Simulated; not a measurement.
SnS2 built on the CdI2 prototype, relaxed with r2SCAN+rVV10. Space group P-3m1 (No. 164), trigonal; conventional cell a = 3.661 Å, c = 5.962 Å, 23.06 Å³ an atom. Sn is surrounded by 6 S at 2.57 Å; S is surrounded by 3 Sn at 2.57 Å.

The axes x, y and z are those of this cell:
```
Sn S
1.0
     3.66075    0.00000    0.00000
    -1.83038    3.17031    0.00000
     0.00000    0.00000    5.96178
Sn S
1 2
Direct
  0.00000 0.00000 0.00000
  0.33333 0.66667 0.24559
  0.66667 0.33333 0.75441
```

Unstrained: With PBE the valence top lies at Γ–K (0.23 of the way from Γ) and the conduction bottom at k = (0, 0.464, 0.323), 1.432 eV higher; the smallest vertical gap, at k = (0, -1/2, 1/4), is 1.917 eV. The r2SCAN gap is indirect, 1.750 eV (Γ–K (0.23 of the way from Γ) to k = (0, 0.464, 0.323)), below the direct gap of 2.249 eV at k = (0, -1/2, 1/4). With HSE06 the valence top lies at Γ–K (0.23 of the way from Γ) and the conduction bottom at k = (0, 0.464, 0.323), 2.315 eV higher; the smallest vertical gap, at k = (0, -1/2, 1/4), is 2.766 eV. Meshes: PBE 12×12×4, r2SCAN 12×12×4, HSE06 6×6×4. Strains are changes of length per length, and xy shears are angles. After each strain the atoms were relaxed again with r2SCAN+rVV10 within the symmetry that the strain leaves, so tilts or polar shifts that break it weren't tested; points keep the names that they have in the unstrained zone. The values are computed, spin-unpolarised, and not measurements.

(1) Apply uniaxial +4.46 % along z, other directions held. How far does the gap move, against the unstrained cell?

(2) Apply uniaxial +4.37 % along x, other directions held. How far does the gap move, against the unstrained cell?

(3) Apply xy shear, engineering strain (angle) -3.88 %. How far does the gap move, against the unstrained cell?

Answers

(1) PBE: the gap goes from 1.432 to 1.544 eV (+0.112 eV); the edges go from Γ–K (0.23) → (0, 0.464, 0.323) to (0, 0.156, -0.130) → (0, 0.477, 0.341). r2SCAN: the gap goes from 1.750 to 1.867 eV (+0.117 eV); the edges go from Γ–K (0.23) → (0, 0.464, 0.323) to (0, 0.156, -0.130) → (0, 0.477, 0.341). HSE06: the gap goes from 2.315 to 2.366 eV (+0.051 eV); the edges go from Γ–K (0.23) → (0, 0.464, 0.323) to (0, 0.156, -0.130) → (0, 0.477, 0.341).

(2) PBE: the gap goes from 1.432 to 1.096 eV (-0.336 eV); the edges go from Γ–K (0.23) → (0, 0.464, 0.323) to Γ–K (0.12) → (0, 0.464, 0.263). r2SCAN: the gap goes from 1.750 to 1.383 eV (-0.367 eV); the edges go from Γ–K (0.23) → (0, 0.464, 0.323) to Γ–K (0.12) → (0, 0.464, 0.263). HSE06: the gap goes from 2.315 to 1.962 eV (-0.353 eV); the edges go from Γ–K (0.23) → (0, 0.464, 0.323) to Γ–K (0.12) → (0, 0.464, 0.263).

(3) PBE: the gap goes from 1.432 to 1.245 eV (-0.187 eV); the edges go from Γ–K (0.23) → (0, 0.464, 0.323) to (-0.078, 1/6, 0.005) → (-0.464, 0, 0.302). r2SCAN: the gap goes from 1.750 to 1.552 eV (-0.198 eV); the edges go from Γ–K (0.23) → (0, 0.464, 0.323) to (-0.078, 1/6, 0.005) → (-0.464, 0, 0.302).

No spin-orbit coupling is included; it can move band edges with weight on the heavy atoms by tenths of an eV.

Where an edge lies off the special points, it is a point of the mesh or the k point where a search put PBE's edge or least direct gap, reused for the other functionals, whose own edges may lie a little apart.

Coordinates of k points refer to the reciprocal vectors of the primitive cell of the runs.

The meshes of the hybrids are coarse, so their gaps aren't converged to the digits shown.

Wall times with 3 atoms in the input: PBE single point (4 runs), 2.8 to 9.3 s each; r2SCAN single point (4 runs), 6.3 to 25 s each; HSE06 single point (3 runs), 98 s to 1.9 min each. They ran on 2 to 4 threads of Arm Neoverse N1 or Arm Neoverse V1. Launch command of the longest: `dft run input.yaml --threads 4 --pin off --max-ram 3686MiB --backend cpu --events-out ev --progress --plain --runs-dir out`. The times give a sense of scale, and aren't a controlled comparison. The hosts were shared, so the times are rough. The program was a development build.
